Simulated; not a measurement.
Geometry optimisation: input, command and trajectory.

```yaml
crystal:
  lattice:
    - [2.0642721671, 1.1918080914, 5.4716750832]
    - [-2.0642721671, 1.1918080914, 5.4716750832]
    - [0.0, -2.3836161827, 5.4716750832]
  atoms:
    - { symbol: "Y", position: [0.0, 0.0, 0.0] }
    - { symbol: Cu, position: [0.5, 0.5, 0.5] }
    - { symbol: As, position: [0.415, 0.415, 0.415] }
    - { symbol: As, position: [0.585, 0.585, 0.585] }
basis:
  ecutwfc: 420
kpoints:
  mp_grid: { grid: [6, 6, 6] }
hamiltonian:
  xc: pbe
scf:
  occupations: { method: gaussian, width: 0.1 }
  lower_state_search: "off"
output:
  forces: true
  stress: true
  eigenvalues: true
relax:
  adjacent_minimum: "off"
  f_tol: 0.04
  max_steps: 70
  cell: { stress_tol: 0.4 }
```

```bash
dft run input.yaml --threads 1 --pin off --max-ram 2560MiB --backend cpu --events-out ev --progress --plain --runs-dir out
```

Computed with DFT PBE, scalar-relativistic, plane waves, PAW.

Of 23 frames 10 are shown, positions in Å and forces in eV/Å; the SCF threshold varies from step to step. Steps run on the plane waves of an earlier cell, with a Pulay correction in the pressure. The basis is chosen afresh for the last frame, the zero of the energies, and at times for earlier ones too; energy and pressure step there, also at an unchanged geometry. Here that happened at steps 9 (-40 meV/atom, 1.4 GPa), 19 (-8 meV/atom, 0.5 GPa); the frames before carry an error of that size. The mark taken_back stands on steps that the optimiser undid.

```xyz
4
Lattice="2.0643 1.1918 5.4717 -2.0643 1.1918 5.4717 0.0000 -2.3836 5.4717" Properties=species:S:1:pos:R:3:forces:R:3 pbc="T T T" step=1 free_energy_over_end_meV_per_atom=8508.25 pressure_GPa=149.44
Y     0.0000    0.0000    0.0000    0.0000    0.0000    0.0000
Cu    0.0000    0.0000    8.2075    0.0000    0.0000    0.0000
As    0.0000    0.0000    6.8122    0.0000    0.0000  -74.3532
As    0.0000    0.0000    9.6028    0.0000    0.0000   74.3532
4
Lattice="2.1012 1.2131 5.9109 -2.1012 1.2131 5.9109 0.0000 -2.4262 5.9109" Properties=species:S:1:pos:R:3:forces:R:3 pbc="T T T" step=3 free_energy_over_end_meV_per_atom=1367.42 pressure_GPa=41.95
Y     0.0000    0.0000    0.0000    0.0000    0.0000    0.0000
Cu    0.0000    0.0000    8.8664    0.0000    0.0000    0.0000
As    0.0000    0.0000    7.0844    0.0000    0.0000  -12.7830
As    0.0000    0.0000   10.6483    0.0000    0.0000   12.7830
4
Lattice="2.2990 1.3273 6.5448 -2.2990 1.3273 6.5448 0.0000 -2.6546 6.5448" Properties=species:S:1:pos:R:3:forces:R:3 pbc="T T T" step=6 free_energy_over_end_meV_per_atom=108.94 pressure_GPa=1.22
Y     0.0000    0.0000    0.0000    0.0000    0.0000    0.0000
Cu    0.0000    0.0000    9.8172    0.0000    0.0000    0.0000
As    0.0000    0.0000    7.6455    0.0000    0.0000   -0.7642
As    0.0000    0.0000   11.9889    0.0000    0.0000    0.7642
4
Lattice="2.3022 1.3292 6.5982 -2.3022 1.3292 6.5982 0.0000 -2.6584 6.5982" Properties=species:S:1:pos:R:3:forces:R:3 pbc="T T T" step=8 free_energy_over_end_meV_per_atom=100.46 pressure_GPa=-0.09
Y     0.0000    0.0000    0.0000    0.0000    0.0000    0.0000
Cu    0.0000    0.0000    9.8973    0.0000    0.0000    0.0000
As    0.0000    0.0000    7.6666    0.0000    0.0000   -0.0038
As    0.0000    0.0000   12.1280    0.0000    0.0000    0.0038
4
Lattice="2.2696 1.3104 6.9547 -2.2696 1.3104 6.9547 0.0000 -2.6207 6.9547" Properties=species:S:1:pos:R:3:forces:R:3 pbc="T T T" step=11 free_energy_over_end_meV_per_atom=45.63 pressure_GPa=-0.24
Y     0.0000    0.0000    0.0000    0.0000    0.0000    0.0000
Cu    0.0000    0.0000   10.4321    0.0000    0.0000    0.0000
As    0.0000    0.0000    8.1737    0.0000    0.0000    0.0233
As    0.0000    0.0000   12.6904    0.0000    0.0000   -0.0233
4
Lattice="2.1513 1.2421 7.4934 -2.1513 1.2421 7.4934 0.0000 -2.4841 7.4934" Properties=species:S:1:pos:R:3:forces:R:3 pbc="T T T" step=13 free_energy_over_end_meV_per_atom=29.05 pressure_GPa=-0.67
Y     0.0000    0.0000    0.0000    0.0000    0.0000    0.0000
Cu    0.0000    0.0000   11.2401    0.0000    0.0000    0.0000
As    0.0000    0.0000    8.9888    0.0000    0.0000   -0.0628
As    0.0000    0.0000   13.4914    0.0000    0.0000    0.0628
4
Lattice="2.0173 1.1647 7.8890 -2.0173 1.1647 7.8890 0.0000 -2.3293 7.8890" Properties=species:S:1:pos:R:3:forces:R:3 pbc="T T T" step=16 free_energy_over_end_meV_per_atom=12.91 pressure_GPa=0.00
Y     0.0000    0.0000    0.0000    0.0000    0.0000    0.0000
Cu    0.0000    0.0000   11.8335    0.0000    0.0000    0.0000
As    0.0000    0.0000    9.5862    0.0000    0.0000    0.0057
As    0.0000    0.0000   14.0807    0.0000    0.0000   -0.0057
4
Lattice="1.9945 1.1515 7.9630 -1.9945 1.1515 7.9630 0.0000 -2.3031 7.9630" Properties=species:S:1:pos:R:3:forces:R:3 pbc="T T T" step=18 free_energy_over_end_meV_per_atom=12.52 pressure_GPa=0.00
Y     0.0000    0.0000    0.0000    0.0000    0.0000    0.0000
Cu    0.0000    0.0000   11.9445    0.0000    0.0000    0.0000
As    0.0000    0.0000    9.6984    0.0000    0.0000    0.0024
As    0.0000    0.0000   14.1905    0.0000    0.0000   -0.0024
4
Lattice="1.8968 1.0951 8.3520 -1.8968 1.0951 8.3520 0.0000 -2.1902 8.3520" Properties=species:S:1:pos:R:3:forces:R:3 pbc="T T T" step=21 free_energy_over_end_meV_per_atom=1.78 pressure_GPa=-0.05 taken_back
Y     0.0000    0.0000    0.0000    0.0000    0.0000    0.0000
Cu    0.0000    0.0000   12.5280    0.0000    0.0000    0.0000
As    0.0000    0.0000   10.2698    0.0000    0.0000   -0.1488
As    0.0000    0.0000   14.7861    0.0000    0.0000    0.1488
4
Lattice="1.9330 1.1160 8.2274 -1.9330 1.1160 8.2274 0.0000 -2.2320 8.2274" Properties=species:S:1:pos:R:3:forces:R:3 pbc="T T T" step=23 free_energy_over_end_meV_per_atom=0.00 pressure_GPa=-0.03
Y     0.0000    0.0000    0.0000    0.0000    0.0000    0.0000
Cu    0.0000    0.0000   12.3410    0.0000    0.0000    0.0000
As    0.0000    0.0000   10.0791    0.0000    0.0000    0.0358
As    0.0000    0.0000   14.6029    0.0000    0.0000   -0.0358
```

The start puts this composition into another compound's structure type, which needn't suit it. The cell swells from 20.2 to 26.6 Å³ an atom, so the end can be far from any stable crystal. At the end the space group is R-3m (tolerance 0.05 Å).

The run took 4.4 min on 1 thread of Arm Neoverse V1, with other jobs on the host, peak memory 0.47 GiB.

The k mesh is coarse.